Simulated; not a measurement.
# Polymorphs of Sn4SeS3

The calculation used an electronic-structure code, DFT PBE, scalar-relativistic, plane waves, PAW. All cells share a 420 eV cutoff and Γ-centred k meshes spaced at most about 0.3 Å⁻¹ (2π included). No spin polarisation.

Energies over the elements count from the elements' standard structures at the same level, with no fitted energy shifts. The references include grey tin.

All energies are static (0 K, no zero-point motion). Larger cells and other orderings weren't all tried, so the list isn't exhaustive. Weakly bound directions are ill-defined at this level, which has no dispersion term (Cm), and this can change margins and order among such cells. Kohn–Sham gaps at this level usually fall short of measured ones. The reference forms of S and Se are held partly by dispersion forces, which this level lacks.

Invented guesses were relaxed alike, and ends that match in structure were merged. ΔE counts from the first row. Coordination counts S or Se atoms around Sn (for each partner element, those within 1.25 times its shortest distance or 1.15 times the sum of covalent radii, where it is the nearest in units of that sum or under 1.3; a plus sign parts groups by distance over the sum of covalent radii; the shortest distance is added where it exceeds 1.18 times the sum of covalent radii; a slash parts the counts of unlike sites). The ends were matched against large subsets of the Crystallography Open Database and the Materials Project, so a missing match doesn't prove that a structure is unreported.

```json
{"#": "1", "reached from": "a relaxed cell, shaken at random and relaxed again", "type and space group": "Cm (No. 8)", "atoms": "8", "Å³/atom": "26.5", "coordination": "Sn 3/3+2/5", "ΔE (meV/atom)": "0", "gap on mesh (eV)": "0.63", "in databases": "no match"}
{"#": "2", "reached from": "Se and S ordered on rock salt sites", "type and space group": "P4/mmm (No. 123)", "atoms": "8", "Å³/atom": "25.7", "coordination": "Sn 6/6 from 2.9 Å", "ΔE (meV/atom)": "28", "gap on mesh (eV)": "0.13", "in databases": "no match"}
{"#": "3", "reached from": "Se and S ordered on rock salt sites", "type and space group": "I4/mmm (No. 139)", "atoms": "8", "Å³/atom": "25.8", "coordination": "Sn 6", "ΔE (meV/atom)": "29", "gap on mesh (eV)": "0.16", "in databases": "no match"}
```

The lowest: Space group Cm (No. 8), monoclinic, a = 24.037 Å, b = 4.120 Å, c = 4.339 Å, β = 99.6°. Sn on its first site is surrounded by 1 S at 2.62 Å, 2 Se at 2.89 Å and 2 Se at 3.11 Å; Sn on its second site is surrounded by 2 S at 2.73 Å, 1 Se at 2.76 Å and 2 S at 3.32 Å; around Sn on its third site lie 3 S at 2.61–2.72 Å; Se is surrounded by 3 Sn at 2.76–2.89 Å and 2 Sn at 3.11 Å; S on its first site has 3 Sn at 2.62–2.73 Å; 3 more sites not described. Its energy over the elements is −0.438 eV/atom. Whether it is stable depends on the other phases of the system, which aren't compared here. An observed structure of this formula, if there is one, may be missing.

```yaml
crystal:
  lattice:
    - [12.01838, -2.05989, 0.00000]
    - [12.01838, 2.05989, 0.00000]
    - [-0.72725, 0.00000, 4.27774]
  atoms:
    - { symbol: Sn, position: [0.94255, 0.94255, 0.82411] }
    - { symbol: Sn, position: [0.56661, 0.56661, 0.38474] }
    - { symbol: Sn, position: [0.68998, 0.68998, 0.01045] }
    - { symbol: Sn, position: [0.31186, 0.31186, 0.62480] }
    - { symbol: Se, position: [0.45125, 0.45125, 0.36665] }
    - { symbol: S, position: [0.05288, 0.05288, 0.96650] }
    - { symbol: S, position: [0.20260, 0.20260, 0.61762] }
    - { symbol: S, position: [0.79892, 0.79892, 0.20514] }
```

The second: Space group P4/mmm (No. 123), tetragonal, a = 4.176 Å, c = 11.807 Å. Sn on a site of symmetry 4/mmm has 6 S at 2.93–2.95 Å; around Sn on a site of symmetry 4mm lie 5 S at 2.89–2.95 Å and 1 Se at 3.01 Å; Se is surrounded by 6 Sn at 2.95–3.01 Å; S on a site of symmetry 4mm is surrounded by 6 Sn at 2.93–2.97 Å; 2 more sites not described. Counting S or Se atoms around Sn, the first has Sn 3/3+2/5 and the second has Sn 6/6 from 2.9 Å. Shaken at random and relaxed again, row 2 falls into row 1, 28 meV/atom lower, so it is a saddle point or a shallow minimum. Cells without such a test can be saddle points.

```
Sn Se S
1.0
     4.17598    0.00000    0.00000
     0.00000    4.17598    0.00000
     0.00000    0.00000   11.80667
Sn Se S
4 1 3
Direct
  0.00000 0.00000 0.00000
  0.50000 0.50000 0.24474
  0.00000 0.00000 0.50000
  0.50000 0.50000 0.75526
  0.50000 0.50000 0.50000
  0.00000 0.00000 0.75187
  0.50000 0.50000 0.00000
  0.00000 0.00000 0.24813
```

Some types were kept out of the candidates beforehand, so the set may lack a known form.
